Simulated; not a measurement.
Phonons of CaC2-type LaC2

The computed numbers are results of r²SCAN, scalar-relativistic (no spin polarisation) in a plane-wave PAW code at 500 eV, Gaussian smearing of 0.15 eV; PAW files: the program's generated set soft_2.

```xyz
3
Lattice="-1.9774 1.9774 3.2861 1.9774 -1.9774 3.2861 1.9774 1.9774 -3.2861" Properties=species:S:1:pos:R:3 pbc="T T T"
La    0.0000    0.0000    0.0000
C     0.0000    0.0000    2.6424
C     0.0000    0.0000    3.9298
```

The start was a prototype's sites filled with these elements; the Crystallography Open Database holds the compound in this structure.

Force constants come from finite displacements in a 2×2×2 supercell (the unit cell's 12×12×12 k-mesh, folded to it); the long-range dipole term is not included. Points in reciprocal vectors of this cell: Γ = (0.000, 0.000, 0.000), X = (0.000, 0.000, 0.500), P = (0.250, 0.250, 0.250), N = (0.000, 0.500, 0.000), M = (0.500, 0.500, -0.500), S = (0.341, 0.659, -0.341), S0 = (-0.341, 0.341, 0.341), R = (-0.181, 0.181, 0.500), G = (0.500, 0.500, -0.181).

Is the structure dynamically stable along this path, and where does the spectrum end?

Not settled: a branch is imaginary, down to 67i cm⁻¹ between S0 and Γ, but only at interpolated points; at the wave vectors that fit the supercell all modes are real. The highest frequency is 1688 cm⁻¹, at Γ. Points that don't fit the supercell are interpolated.

Frequencies at the named points (cm⁻¹, imaginary ones negative):
```tsv
point	ω (cm⁻¹)
Γ	0 0 0 281 281 329 373 373 1688
X	84 102 130 261 306 314 340 368 1634
P	117 117 130 287 287 352 352 407 1610
N	84 99 126 287 306 361 364 380 1604
M	89 89 118 286 286 300 317 317 1593
S	72 93 107 228 281 311 347 378 1605
S0	72 93 107 228 281 311 347 378 1605
R	77 113 114 264 269 310 342 380 1618
G	77 113 114 264 269 310 342 380 1618
```

The compound is known in this structure, so the unstable mode may be the calculation's: soft modes are sensitive to the volume, the k-mesh, the supercell and spin–orbit coupling, and real crystals can be held by temperature.

The crystal is a metal or nearly so; low and unstable modes depend on mesh and smearing.

Run time: 18 min on 4 threads of AMD EPYC (Zen 3), on a shared host, peak memory 4.8 GiB.

For elements this heavy, spin–orbit coupling would shift levels and gaps; it isn't included here.
